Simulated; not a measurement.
# Structure relaxation of Mg3Br

These are results of DFT PBE, scalar-relativistic, plane waves, PAW, not measurements.

The start puts Mg3Br on the A15 structure type (Pm-3n, No. 223), with Br in place of Si, Mg in place of Cr, at a guessed volume.

The final relaxation ran on this input, with the default PAW datasets:

```yaml
crystal:
  lattice:
    - [5.9341112198, 0.0, 0.0]
    - [0.0, 5.9341112198, 0.0]
    - [0.0, 0.0, 5.9341112198]
  atoms:
    - { symbol: Mg, position: [0.0, 0.5, 0.25] }
    - { symbol: Mg, position: [0.0, 0.5, 0.75] }
    - { symbol: Mg, position: [0.25, 0.0, 0.5] }
    - { symbol: Mg, position: [0.75, 0.0, 0.5] }
    - { symbol: Mg, position: [0.5, 0.75, 0.0] }
    - { symbol: Mg, position: [0.5, 0.25, 0.0] }
    - { symbol: Br, position: [0.0, 0.0, 0.0] }
    - { symbol: Br, position: [0.5, 0.5, 0.5] }
basis:
  ecutwfc: 420
kpoints:
  mp_grid: { grid: [6, 6, 6] }
hamiltonian:
  xc: pbe
scf:
  occupations: { method: gaussian, width: 0.1 }
output:
  forces: true
  stress: true
  eigenvalues: true
  write_density: true
  write_potential: true
  elf: true
  volumetric_format: npy
relax:
  adjacent_minimum: "off"
  f_tol: 0.01
  max_steps: 80
  cell: { stress_tol: 0.05 }
```

Launched as:

```bash
dft run input.yaml --threads 1 --pin off --max-ram 2560MiB --backend cpu --events-out ev --progress --plain --runs-dir out
```

The run took 19 s on 1 thread of INTEL(R) XEON(R) PLATINUM 8581C CPU @ 2.10GHz (Emerald Rapids), with other jobs on the host, peak memory 0.53 GiB.

The program printed at the end:

```
SCF converged after 5 iterations
Free energy (F): -17109.604328 eV
Harris-Foulkes:  -17109.604328 eV  (|F-HF|=3.64e-12)
Internal energy: -17109.580935 eV  (E = F + TS)
E sigma→0 (E₀):  -17109.592632 eV
Entropy (-TS):   -0.023393 eV (-2.924 meV/atom)
Fermi energy:    5.196280 eV
--- Per-component energies (eV) ---
  E_band       = -2223.135195
  E_kinetic    = 712.410827
  E_local      = -10494.356076  (includes V_loc(G=0)·N_el)
  E_nonlocal   = 718.639195
  E_hartree    = 3732.386423
  E_xc         = -695.899435
  E_vxc        = -422.560262  (∫ρ·V_xc dr)
  E_paw        = -6253.065839  (= ΣΔE_a)
  E_vpaw       = -202.041804  (= ΣTr[D̂ρ^β])
  E_aug_tail   = -0.000030  (compensation charges beyond the density's cutoff)
  E_ewald      = -4829.696000
  E_smearing   = -0.023393  (= −TS)
  E_closure    =  0.000000  (closes the sum)
  Σ components = -17109.604328   (vs F -17109.604328, Δ=0.00e0)
--- Forces (eV/Å), atoms counted from 1 ---
  atom   1  Mg     0.00000000     0.00000000     0.00000000
  atom   2  Mg     0.00000000     0.00000000     0.00000000
  atom   3  Mg     0.00000000     0.00000000     0.00000000
  atom   4  Mg     0.00000000     0.00000000     0.00000000
  atom   5  Mg     0.00000000     0.00000000     0.00000000
  atom   6  Mg     0.00000000     0.00000000     0.00000000
  atom   7  Br     0.00000000     0.00000000     0.00000000
  atom   8  Br     0.00000000     0.00000000     0.00000000
  max |Σ_I F_I| component: 4.39e-17 eV/Å
--- Stress (GPa, compression-positive) ---
        0.037063       0.000000       0.000000
        0.000000       0.037063       0.000000
        0.000000       0.000000       0.037063
  P = ⅓ Tr σ = 0.0371 GPa (0.371 kbar)
--- Relaxed structure (2 steps of the walk, 2 accepted, 1 SCFs on fresh bases) ---
  F+E_penalty+E_count = -17109.60432802 eV   max|allowed force component| = 1.035e-16 eV/Å   (the final SCF, on the basis selected at the relaxed cell)
  cell:  # Å, volume = 209.6089 Å³
    - [5.940230, 0.000000, 0.000000]
    - [0.000000, 5.940230, 0.0]
    - [0.000000, 0.0, 5.940230]
  atoms:
    - { symbol: Mg, position: [0.000000, 0.5, 0.25] }
    - { symbol: Mg, position: [0.000000, 0.5, 0.75] }
    - { symbol: Mg, position: [0.25, 0.000000, 0.5] }
    - { symbol: Mg, position: [0.75, 0.000000, 0.5] }
    - { symbol: Mg, position: [0.5, 0.75, 0.000000] }
    - { symbol: Mg, position: [0.5, 0.25, 0.000000] }
    - { symbol: Br, position: [0.000000, 0.000000, 0.000000] }
    - { symbol: Br, position: [0.5, 0.5, 0.5] }
```

Total energies depend on the potentials used, so only differences within one code and one set of settings carry meaning.

The result has space group Pm-3n (No. 223). Around Mg lie 2 Mg at 2.97 Å, 4 Br at 3.32 Å and 8 Mg at 3.64 Å; Br has 12 Mg at 3.32 Å.

Against the elements it lies at -0.05 eV/atom. Energies over the elements count from the elements' standard structures at the same level, with no empirical corrections.

The k mesh leaves about 4 meV/atom of noise in metals.

A structure relaxed within its symmetry needn't be a true minimum.